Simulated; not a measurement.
**Ti3PbO7 with one atom moved: Field gradients at the nuclei**

The cell is a computed structure from the Materials Project (it need not be an observed phase), relaxed with PBE at fixed cell and then changed (atom 19 (O) moved by 0.15 Å).

```
Ti Pb O
1.0
     6.60951    0.00000    0.00000
     0.00000    3.81524    0.00000
    -1.52446    0.00000   10.65276
Ti Pb O
6 2 14
Direct
  0.55211 0.75000 0.89900
  0.44789 0.25000 0.10100
  0.69392 0.75000 0.56521
  0.30608 0.25000 0.43479
  0.25421 0.75000 0.65583
  0.74579 0.25000 0.34417
  0.00599 0.75000 0.15200
  0.99401 0.25000 0.84800
  0.47424 0.75000 0.07399
  0.52576 0.25000 0.92601
  0.74536 0.75000 0.38236
  0.25464 0.25000 0.61764
  0.35517 0.75000 0.47809
  0.64483 0.25000 0.52191
  0.83282 0.75000 0.94333
  0.16718 0.25000 0.05667
  0.95491 0.75000 0.62995
  0.04509 0.25000 0.37005
  0.58909 0.75000 0.71453
  0.43360 0.25000 0.28547
  0.24954 0.75000 0.82441
  0.75046 0.25000 0.17559
```

Sites (sets of like atoms) are named by element and the number of their first atom in this list.

Level of theory: DFT, PBE, plane waves and PAW (field gradients read without the response of the frozen cores, which leaves them typically 4 to 6 % off), scalar-relativistic, 420 eV cutoff, Γ-centred 4×6×2 k-points, Fermi–Dirac smearing 0.02 eV.

V_zz is the principal component of the electric field gradient with the largest magnitude, η = (V_xx − V_yy)/V_zz and C_Q = eQV_zz/h.

⁴⁹Ti: I = 7/2, Q = 247.0 mb; 17O: I = 5/2, Q = -25.58 mb. Nuclear quadrupole moments: year-2017 set (Pyykkö).

| site | atoms (order as listed) | first shell | V_zz (10²¹ V/m²) | η | C_Q (MHz) |
| --- | --- | --- | --- | --- | --- |
| Ti1 | 1 | 6 O at 1.85–2.05 Å | 4.23 | 0.83 | 25.2 |
| Ti2 | 2 | 6 O at 1.85–2.05 Å | 3.68 | 0.93 | 22.0 |
| Ti3 | 3 | 5 O at 1.77–2.04 Å; also 1 O at 2.30 Å | -3.26 | 0.33 | -19.5 |
| Ti4 | 4 | 5 O at 1.77–2.04 Å; also 1 O at 2.30 Å | -1.70 | 0.68 | -10.1 |
| Ti5 | 5 | 6 O at 1.82–2.21 Å | 5.27 | 0.36 | 31.5 |
| Ti6 | 6 | 6 O at 1.82–2.11 Å | 3.17 | 0.49 | 18.9 |
| Pb7 | 7 | 5 O at 2.37–2.58 Å | 12.66 | 0.60 | – |
| Pb8 | 8 | 5 O at 2.37–2.58 Å | 13.07 | 0.61 | – |
| O9 | 9 | 3 Ti at 1.94–2.02 Å; also 1 Pb at 3.32 Å | -3.09 | 0.29 | 1.91 |
| O10 | 10 | 3 Ti at 1.94–2.02 Å; also 1 Pb at 3.32 Å | -3.14 | 0.31 | 1.94 |
| O11 | 11 | 3 Ti at 1.95–2.04 Å; also 1 Pb at 3.21 Å | 2.61 | 0.84 | -1.62 |
| O12 | 12 | 3 Ti at 1.95–2.04 Å; also 1 Pb at 3.21 Å | 2.40 | 0.99 | -1.49 |
| O13 | 13 | 4 Ti at 1.98–2.30 Å | 2.04 | 0.28 | -1.26 |
| O14 | 14 | 4 Ti at 1.98–2.30 Å | 2.04 | 0.33 | -1.26 |
| O15 | 15 | 1 Ti at 1.85 Å, 3 Pb at 2.37–2.48 Å | 1.91 | 0.69 | -1.18 |
| O16 | 16 | 1 Ti at 1.85 Å, 3 Pb at 2.37–2.48 Å | 2.07 | 0.66 | -1.28 |
| O17 | 17 | 2 Ti at 1.77–1.96 Å, angle 165°; also 2 Pb at 3.01 Å | 1.49 | 0.74 | -0.921 |
| O18 | 18 | 2 Ti at 1.77–1.96 Å, angle 165°; also 2 Pb at 3.01 Å | 0.74 | 0.35 | -0.459 |
| O19 | 19 | 3 Ti at 1.84–2.21 Å | -0.77 | 0.82 | 0.477 |
| O20 | 20 | 3 Ti at 1.92–2.07 Å | 1.32 | 0.21 | -0.814 |
| O21 | 21 | 2 Ti at 1.82–2.05 Å, angle 104°; also 2 Pb at 2.58 Å | -2.42 | 0.19 | 1.50 |
| O22 | 22 | 2 Ti at 1.82–2.05 Å, angle 104°; also 2 Pb at 2.58 Å | -2.26 | 0.06 | 1.40 |

At O9 and O10 V_zz stands upright on the plane through its three neighbours (within 7°) in each case. At O17 and O18 V_zz points along the line of its two bonds (within 8°) in each case. At O20 V_zz points along its shortest bond, to Ti (within 11°).

Pb has no stable isotope with a ground-state quadrupole moment in the table, so no C_Q is given.

Spin–orbit coupling is left out, which by the program's warning shifts gradients at and beside heavy atoms such as Pb by some per cent, and by up to a factor of two. The atoms aren't relaxed after the move (largest force 1.8 eV/Å). Where η is near 1 the sign of V_zz means little.

Time and hardware: the run behind this (22 atoms in its input) needed 50 s on one thread of Intel Xeon 6975P-C (Granite Rapids), with a peak memory of 0.87 GiB. Launch command: `dft run input.yaml --threads 1 --pin off --max-ram 3072MiB --backend cpu --events-out ev --progress --plain --runs-dir out`. The host was shared, and the program was a development build.
